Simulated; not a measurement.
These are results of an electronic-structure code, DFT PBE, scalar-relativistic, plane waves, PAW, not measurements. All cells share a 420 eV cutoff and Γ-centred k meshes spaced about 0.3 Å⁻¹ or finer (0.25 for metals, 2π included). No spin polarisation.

These are static total energies at zero pressure.

Two forms of Si3Sn2 were relaxed alike.

A.

```yaml
crystal:
  lattice:
    - [3.92464, 0.00000, 0.00000]
    - [0.00000, 3.92464, 0.00000]
    - [0.00000, 0.00000, 7.06093]
  atoms:
    - { symbol: Si, position: [0.00000, 0.00000, 0.00000] }
    - { symbol: Si, position: [0.50000, 0.00000, 0.78544] }
    - { symbol: Si, position: [0.00000, 0.50000, 0.21456] }
    - { symbol: Sn, position: [0.50000, 0.00000, 0.35567] }
    - { symbol: Sn, position: [0.00000, 0.50000, 0.64433] }
```

B.

```yaml
crystal:
  lattice:
    - [3.79960, 0.00000, 0.00000]
    - [-1.89980, 3.29055, 0.00000]
    - [0.00000, 0.00000, 17.78023]
  atoms:
    - { symbol: Si, position: [0.33333, 0.66667, 0.52841] }
    - { symbol: Si, position: [0.66667, 0.33333, 0.47159] }
    - { symbol: Si, position: [0.66667, 0.33333, 0.02841] }
    - { symbol: Si, position: [0.33333, 0.66667, 0.97159] }
    - { symbol: Si, position: [0.33333, 0.66667, 0.75000] }
    - { symbol: Si, position: [0.66667, 0.33333, 0.25000] }
    - { symbol: Sn, position: [0.33333, 0.66667, 0.34777] }
    - { symbol: Sn, position: [0.66667, 0.33333, 0.65223] }
    - { symbol: Sn, position: [0.66667, 0.33333, 0.84777] }
    - { symbol: Sn, position: [0.33333, 0.66667, 0.15223] }
```

Question: Which form is favoured at zero pressure, and by what margin per atom?

Answer: They are level within the accuracy (2 meV/atom apart, with A the lower in these runs). A has space group P-4m2 (No. 115), 21.8 Å³/atom and no gap on its mesh; B has space group P6_3/mmc (No. 194), 22.2 Å³/atom and no gap. Counting Si atoms around Sn (those within 1.25 times the shortest such distance or 1.15 times the sum of covalent radii; a plus sign parts nearer from farther groups), A has Sn 7 and B has Sn 3+4. Even the lower one lies +0.35 eV/atom against the reference forms of the elements (uncorrected), so neither is stable at this level. Both come from trial cells of a structure search.

For metals, differences of a few meV/atom aren't resolved. With atoms moved at random, A ended within 5 meV/atom of its own energy, in a cell of lower symmetry. Other cells relaxed within their symmetry can be saddle points.

Wall-clock times, where recorded: PBE cell relaxation (2 runs, 5 to 10 atoms), 4.6 to 4.9 min each on one thread; PBE phonon run, 8.9 min on 3 threads. They ran on Arm Neoverse N1. Launch command of the longest: `dft run input.yaml --threads 3 --pin off --max-ram 7680MiB --backend cpu --events-out ev --progress --plain --runs-dir out`. This isn't a like-for-like benchmark. The hosts were shared, and the program was a development build.
